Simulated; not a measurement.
# Cu2Te: the cell at several levels of theory

One table from this session's results is given with a row withheld; the runs are named, their logs left out.

Program: an electronic-structure code. PAW datasets, plane waves, zero pressure. The structure was generated, not taken from experiment, and needn't be the ground state; spin polarisation is off.

## The system as given

Space group Fm-3m (No. 225), cubic; conventional cell a = 6.442 Å, 22.27 Å³ an atom. Te has 8 Cu at 2.79 Å; Cu has 4 Te at 2.79 Å.

The structure in full:

```cif
data_structure
_symmetry_space_group_name_H-M 'P 1'
_symmetry_Int_Tables_number 1
_cell_length_a 4.5549
_cell_length_b 4.5549
_cell_length_c 4.5549
_cell_angle_alpha 60.000
_cell_angle_beta 60.000
_cell_angle_gamma 60.000
_cell_volume 66.82
loop_
_atom_site_label
_atom_site_type_symbol
_atom_site_fract_x
_atom_site_fract_y
_atom_site_fract_z
_atom_site_occupancy
Te1 Te 0.00000 0.00000 0.00000 1
Cu1 Cu 0.25000 0.25000 0.25000 1
Cu2 Cu 0.75000 0.75000 0.75000 1
```

Set-up of the first run:

The input, input.yaml:

```yaml
crystal:
  lattice:
    - [0.0, 3.2207831177, 3.2207831177]
    - [3.2207831177, 0.0, 3.2207831177]
    - [3.2207831177, 3.2207831177, 0.0]
  atoms:
    - { symbol: Te, position: [0.0, 0.0, 0.0] }
    - { symbol: Cu, position: [0.25, 0.25, 0.25] }
    - { symbol: Cu, position: [0.75, 0.75, 0.75] }
kpoints:
  mp_grid: { grid: [6, 6, 6] }
hamiltonian:
  xc: pbe
scf:
  occupations: { method: fermi_dirac, width: 0.02 }
relax:
  f_tol: 0.005
  cell: {}
```

Steps of the session up to this table: Relaxation with PBE; Relaxation with r2SCAN; PBEsol: cell and atoms; Relaxing with LDA; HSE06: cell and atoms.

One table of the session follows, with a row left open; its other results are not shown here.

```
 level  a (Å)  volume (Å³/atom)
   PBE      ?                 ?
r2SCAN  6.119            19.094
PBEsol  6.055            18.498
   LDA  5.986            17.872
 HSE06  6.190            19.764
```

Estimate the missing values for PBE.

**Answer.** a (Å): 6.176; volume (Å³/atom): 19.630. In the column «a (Å)» it lies between r2SCAN (6.119) and HSE06 (6.190).

From the start to the first minimum the volume moved by -11.9 %. The volume runs from LDA (least) to HSE06 (most), a spread of 10.6 %, or 3.4 % in length if all axes shared it alike. LDA's volume lies 9.0 % below PBE's. The meshes differ: PBE 6×6×6, r2SCAN 6×6×6, PBEsol 6×6×6, LDA 6×6×6, HSE06 4×4×4.

Wall time of the runs with 3 atoms in the input: LDA relaxation, 3.4 s; PBEsol relaxation, 3.5 s; PBE relaxation, 4 s; r2SCAN relaxation, 7.7 s; HSE06 relaxation, 43 s. They ran on 2 threads (processor not recorded). The times give a sense of scale, and aren't a controlled comparison. The program was a development build.
